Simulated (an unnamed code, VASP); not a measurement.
## PtS2: VASP beside the unnamed code

Contents of INCAR:

```
SYSTEM = PtS2
PREC = Accurate
ENCUT = 520
EDIFF = 1E-6
ISMEAR = 0
SIGMA = 0.1
LREAL = .False.
LASPH = .True.
NELM = 100
ALGO = Fast
ISIF = 2
LWAVE = .False.
LCHARG = .False.
LDIPOL = .True.
IDIPOL = 3
DIPOL = 0.5 0.5 0.380
GGA = PE
IVDW = 12
NBANDS = 31
```

The input KPOINTS:

```
Automatic mesh
0
Gamma
  12 12 1
  0 0 0
```

POSCAR

```
PtS2
1.0
    3.4282869062      0.0000000000      0.0000000000
   -1.7141434531      2.9689835522      0.0000000000
    0.0000000000      0.0000000000     23.1700237591
Pt S
2 4
Direct
    0.0000000000      0.0000000000      0.2579861615
    0.6666666667      1.3333333333      0.5026029470
    0.3333333333      0.6666666667      0.3165328843
    0.3333333333      0.6666666667      0.1942164603
    0.3333333333      0.6666666667      0.5663650133
    0.3333333333      0.6666666667      0.4440506213
```

Input for the unnamed code:

```yaml
crystal:
  lattice:
    - [3.4282869062, 0.0, 0.0]
    - [-1.7141434531, 2.9689835522, 0.0]
    - [0.0, 0.0, 23.1700237591]
  atoms:
    - { symbol: Pt, position: [0.0, 0.0, 0.2579861615] }
    - { symbol: S, position: [0.3333333333, 0.6666666667, 0.3165328843] }
    - { symbol: S, position: [0.3333333333, 0.6666666667, 0.1942164603] }
    - { symbol: Pt, position: [0.6666666667, 1.3333333333, 0.502602947] }
    - { symbol: S, position: [0.3333333333, 0.6666666667, 0.5663650133] }
    - { symbol: S, position: [0.3333333333, 0.6666666667, 0.4440506213] }
basis:
  ecutwfc: 420
  ecutrho_ratio: 6
kpoints:
  mp_grid: { grid: [12, 12, 1] }
hamiltonian:
  xc: pbe
  dispersion: d3bj
scf:
  occupations: { method: gaussian, width: 0.1 }
  mixing: { algorithm: broyden, beta: 0.2, ndim: 8 }
output:
  forces: true
  eigenvalues: true
efield:
  axis: 3
  dipole_correction: true
  ramp_width: 0.04
```

The cell was built by a generator and needn't be a form met in nature.

Alike in both runs: task single point; functional PBE; dispersion D3(BJ); k mesh 12 × 12 × 1; occupations gaussian, width 0.1 eV; no spin polarisation.

|  | VASP | unnamed code |
| --- | --- | --- |
| version | VASP 6.6.1 | unnamed code |
| potentials or method | VASP PAW PBE potentials, release 64 (Pt, S) | scalar-relativistic, plane waves, PAW |
| plane-wave cutoff (eV) | 520 | 420 |
| valence electrons in the cell | 44 | 60 |

```tsv
	VASP	unnamed code	unnamed code less VASP
gap on the k mesh at the Fermi level (eV)	none	none	-
rms of the force components (eV/Å)	0.021	0.000	-0.0207
```

A gap of «none» marks a metal or a gap that the smearing closes. The functional is the same, so the differences come from potentials, cutoffs and numerics. The two sets of potentials don't hold the same shells in valence.

The runs have no spin-orbit coupling, so splittings on Pt are missing.

How long it took:

|  | VASP | unnamed code |
| --- | --- | --- |
| wall time | not given | 16 s |
| run on | 1 core | 1 thread |
| processor | Intel Xeon Platinum 8375C (Ice Lake) | Arm Neoverse V1 |
| launch command | `mpirun -np 1 vasp_std > vasp.out` | `dft run input.yaml --threads 1 --pin off --max-ram 3072MiB --backend cpu --events-out ev --progress --plain --runs-dir out` |

Each time is that of a single run on a shared host, so it is rough. A time includes anything else that the run computed. The unnamed code was a development build. These times show the scale of the cost.
